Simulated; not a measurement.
## From formation energies to a reaction energy: Ga3SbAs2

These are results of DFT PBE, scalar-relativistic, plane waves, PAW, not measurements. Settings: cutoff 420 eV, Γ-centred meshes spaced at most about 0.3 Å⁻¹, and about 0.25 Å⁻¹ or finer for metals (2π included), Gaussian smearing. No spin polarisation.

Formation energies are uncorrected and refer to the elements' standard structures at the same level.

Temperature and zero-point effects are left out. The k mesh leaves some 4 meV/atom of noise in the energy of each metallic cell. Spin–orbit coupling, which can matter for Sb, is left out. The reference form of As is held partly by dispersion forces, which this level lacks.

A trial structure of Ga3SbAs2 (reached from: Sb and As ordered on zinc blende sites; relaxed: space group I-4m2 (No. 119), a = 4.176 Å, c = 17.711 Å) has a formation energy of -0.265 eV/atom. At its composition the lowest mixture among the elements and 8 reference phases computed alike (others may be missing) consists of these:

```json
{"phase": "GaAs (F-43m)", "source": "COD", "ΔE_f (eV/atom)": "-0.352"}
{"phase": "GaSb (F-43m)", "source": "COD", "ΔE_f (eV/atom)": "-0.166"}
```

Question: Write the balanced decomposition and find its energy per atom, per formula unit and per mole of formula units.

Answer: Balancing Ga, Sb and As gives Ga3SbAs2 → 2 GaAs + GaSb. The left side holds 6 atoms, and the products take 4/6 (GaAs) and 2/6 (GaSb) of them. The mixture therefore lies at 4/6 × (-0.352) + 2/6 × (-0.166) = -0.290 eV/atom. The reaction energy is -0.290 − (-0.265) = -0.025 eV/atom. Times 6 atoms that is -0.150 eV per Ga3SbAs2, and times 96.485 it is -14 kJ per mole of Ga3SbAs2. Decomposition is downhill, so the trial structure is unstable against this mixture. A margin this small is within the errors of the functional.
